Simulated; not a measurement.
All numbers below come from DFT PBE, scalar-relativistic, plane waves, PAW. Settings: cutoff 420 eV, Γ-centred meshes spaced at most about 0.3 Å⁻¹, and about 0.25 Å⁻¹ or finer for metals (2π included), Gaussian smearing. No spin polarisation in the final relaxations.

All energies are static (0 K, no zero-point motion). All come from trial cells, and lower structures may exist.

Question: Which of these relaxed structures of AlB₅P₆ is the lowest in energy?
1.

```
Al B P
1.0
     5.75229    0.00000    0.00000
    -2.87614    4.98163    0.00000
     0.00000    0.00000    5.48696
Al B P
1 5 6
Direct
  0.00000 0.00000 0.49913
  0.66667 0.33333 0.49923
  0.33333 0.66667 0.49923
  0.34468 0.34468 0.00112
  0.00000 0.65532 0.00112
  0.65532 0.00000 0.00112
  0.66667 0.33333 0.86810
  0.33333 0.66667 0.86810
  0.00000 0.00000 0.91808
  0.37736 0.37736 0.36492
  0.00000 0.62264 0.36492
  0.62264 0.00000 0.36492
```

2.

```
Al B P
1.0
     3.29936    0.00000    0.00000
     0.00000    3.29936    0.00000
     0.00000    0.00000   14.40402
Al B P
1 5 6
Direct
  0.00000 0.00000 0.50000
  0.00000 0.00000 0.84383
  0.50000 0.50000 0.00000
  0.00000 0.00000 0.15617
  0.50000 0.50000 0.31236
  0.50000 0.50000 0.68764
  0.50000 0.00000 0.92193
  0.00000 0.50000 0.07807
  0.50000 0.00000 0.23424
  0.00000 0.50000 0.38915
  0.50000 0.00000 0.61085
  0.00000 0.50000 0.76576
```

3.

```
Al B P
1.0
     3.29343    0.00000    0.00000
    -1.64672    2.85219    0.00000
     0.00000    0.00000   16.63371
Al B P
1 5 6
Direct
  0.00000 0.00000 0.49621
  0.00000 0.00000 0.99935
  0.33333 0.66667 0.84213
  0.66667 0.33333 0.68548
  0.33333 0.66667 0.31377
  0.66667 0.33333 0.15649
  0.00000 0.00000 0.88076
  0.33333 0.66667 0.72348
  0.66667 0.33333 0.56689
  0.00000 0.00000 0.35254
  0.33333 0.66667 0.19500
  0.66667 0.33333 0.03791
```

Answer: 2. It has Al and B ordered on zinc blende sites, space group P-4m2 (No. 115); the next, 1, with Al and B ordered on wurtzite sites, space group P31m (No. 157), lies 14 meV/atom higher. Counting P atoms around Al and B (those within 1.25 times the shortest such distance or 1.15 times the sum of covalent radii), the lowest and the next both have Al 4, B 4.

For metals, differences of a few meV/atom aren't resolved. Cells relaxed within their symmetry can be saddle points. Some structure types and database cells were kept out of the candidates from the start, so a known form may be missing.

Time and hardware: 3 of the runs behind this (PBE cell relaxation; inputs of 12 atoms) took 58 s to 3.5 min of wall time each, on one thread of Arm Neoverse V2. Launch command: `dft run input.yaml --threads 1 --pin off --max-ram 2560MiB --backend cpu --events-out ev --progress --plain --runs-dir out`. The hosts were shared, so the times are rough. The program was a development build.
